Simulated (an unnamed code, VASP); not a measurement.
Os (an interface model) in VASP and in the unnamed code

```xyz
4
Lattice="2.7516 0.0000 0.0000 -1.3758 2.3829 0.0000 0.0000 0.0000 8.7959" Properties=species:S:1:pos:R:3 pbc="T T T"
Os    0.0000    0.0000    0.0000
Os    0.0000    1.5886    2.1990
Os    1.3758    0.7943    4.3979
Os    0.0000    1.5886    6.5969
```

Alike in both runs: functional PBE; k mesh 21 × 21 × 9; occupations methfessel-paxton of order 1, width 0.1 eV; no spin polarisation.

The unnamed code relaxed the structure, and its values are those at the end. VASP's run is a single point on that final structure, the one shown.

|  | VASP | unnamed code |
| --- | --- | --- |
| version | VASP 6.6.1 | unnamed code |
| potentials or method | VASP PAW PBE potentials, release 64 (Os) | scalar-relativistic, plane waves, PAW |
| plane-wave cutoff (eV) | 520 | 600 |
| valence electrons in the cell | 32 | 64 |

VASP gave:

| Property | Result |
| --- | --- |
| gap on the k mesh at the Fermi level (eV) | none |
| pressure (GPa) | -2.7 |

Q: Estimate the unnamed code's values.

A: gap on the k mesh at the Fermi level (eV): none; pressure (GPa): -2.5.

A gap of «none» marks a metal or a gap that the smearing closes. The two sets of potentials don't hold the same shells in valence. The unnamed code warned: «structure_snapped_to_symmetry».

The runs have no spin-orbit coupling, so splittings on Os are missing.

How long it took:

|  | VASP | unnamed code |
| --- | --- | --- |
| wall time | not given | 41 s |
| run on | 1 core | 4 threads |
| processor | Intel Xeon Platinum 8259CL (Skylake/Cascade Lake) | AMD EPYC 7R43 (Zen 3) |
| launch command | `mpirun -np 1 vasp_std > vasp.out` | `dft run input.yaml --threads 4 --pin off --max-ram 10240MiB --backend cpu --events-out ev --progress --plain --runs-dir out` |

Each run was timed once on a host shared with other jobs, which can slow it. The unnamed code's time covers its whole relaxation, of 5 steps. The unnamed code was a development build. These times show the scale of the cost.
